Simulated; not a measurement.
These are results of an electronic-structure code, DFT PBE, scalar-relativistic, plane waves, PAW, and for the lanthanide a 4f-in-core norm-conserving potential, not measurements. All cells share a 690 eV cutoff and Γ-centred k meshes spaced at most about 0.3 Å⁻¹ (about 0.25 or finer for metals, 2π included). No spin polarisation.

Each guess is relaxed in cell and atoms at zero pressure, on a coarse mesh first where it starts far from rest and then on a converged one. The steps can't lower the symmetry of the start, but it can rise. Energies are static (0 K, no zero-point motion).

Two unrelaxed guesses for NaTmI4:

A.

```
Na Tm I
1.0
     0.00000    4.93480    4.93480
     4.93480    0.00000    4.93480
     4.93480    4.93480    0.00000
Na Tm I
1 1 4
Direct
  0.25000 0.25000 0.25000
  0.00000 0.00000 0.00000
  0.62487 0.12538 0.62487
  0.62487 0.62487 0.12538
  0.62487 0.62487 0.62487
  0.12538 0.62487 0.62487
```

B.

```
Na Tm I
1.0
     6.20669    0.00000    0.00000
    -3.10335    5.37515    0.00000
     0.00000    0.00000    7.37616
Na Tm I
1 1 4
Direct
  0.00000 0.00000 0.50000
  0.00000 0.00000 0.00000
  0.33333 0.66667 0.00000
  0.66667 0.33333 0.00000
  0.33333 0.66667 0.50000
  0.66667 0.33333 0.50000
```

Question: Do they relax into the same structure? If not, which is lower?

Answer: No. B ends lower, by 0.62 eV/atom. A: F-43m at 40.1 Å³/atom → F-43m at 41.8 Å³/atom; B: P6/mmm at 41.0 Å³/atom → P6/mmm at 47.0 Å³/atom. Counting I atoms around Na and Tm (those within 1.25 times the shortest such distance or 1.15 times the sum of covalent radii, 1.27 where that leaves under three; the shortest distance is added where it exceeds 1.18 times the sum of covalent radii), the end of A has Na 12 from 4.2 Å, Tm 12 from 4.1 Å and the end of B has Na 6, Tm 6. End of A. Conventional cell: a = 10.011 Å. Around Na lie 12 I at 4.15 Å and 4 Tm at 4.34 Å; Tm has 12 I at 4.15 Å and 4 Na at 4.34 Å; I has 6 I at 3.52–3.55 Å, 3 Tm at 4.15 Å and 3 Na at 4.15 Å. End of B. Conventional cell: a = 5.819 Å, c = 9.624 Å. Na has 6 I at 3.36 Å; around Tm lie 6 I at 3.36 Å; I on its first site is surrounded by 3 I at 3.36 Å and 3 Tm at 3.36 Å; 1 more site not described.

Ends held by symmetry can be saddle points. Neither end is the lowest form computed: that has space group P4/mmm (No. 123) and lies 0.71 eV/atom below the better end. No dispersion correction is applied, so the spacing and binding between layers, chains or molecules are poorly described (P6/mmm), and this can change margins and order among such cells. These runs have no spin–orbit coupling, which can matter for I.

Some candidate types were left out of the draw beforehand, so a known form may be missing.

The lanthanide is trivalent by construction, without f bands, f moments or other valences.
